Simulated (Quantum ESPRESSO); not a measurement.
Runs of Quantum ESPRESSO 7.5 on Ni2C. The cell holds a slab with vacuum, 6 atoms: a = 2.492 Å, b = 2.492 Å, c = 21.222 Å, α = 90.00°, β = 90.00°, γ = 120.00°. The cell was built by a generator and needn't be a form met in nature.

| level | gap on the mesh (eV) | moment (μB) | largest force (eV/Å) |
| --- | --- | --- | --- |
| PBE+D3(BJ) | none | 2.79 | 0.27 |
| optB86b-vdW | none | (a) | 0.38 |
| PBE | none | 2.79 | (b) |
| vdW-DF-cx | none | 2.77 | 0.49 |

Alike in all rows: task single point; potentials or basis SSSP 1.3 efficiency PBE; spin collinear, ferromagnetic start; cell as given; k mesh 10 × 10 × 1; cutoff (eV) 748; smearing cold 0.15 eV.

Problem. Estimate the missing entries.

Solution. (a) 2.72; (b) 0.20.

Caveats: the potentials were made for another functional, which shifts forces and pressure (some runs).

A gap of «none» marks a metal or a gap under the smearing width.

Timing: 4 timed runs behind this (inputs of 6 atoms) took 8.9 to 26 min of wall time each, on one thread of various AMD EPYC and Intel Xeon processors. The hosts were shared with other jobs.
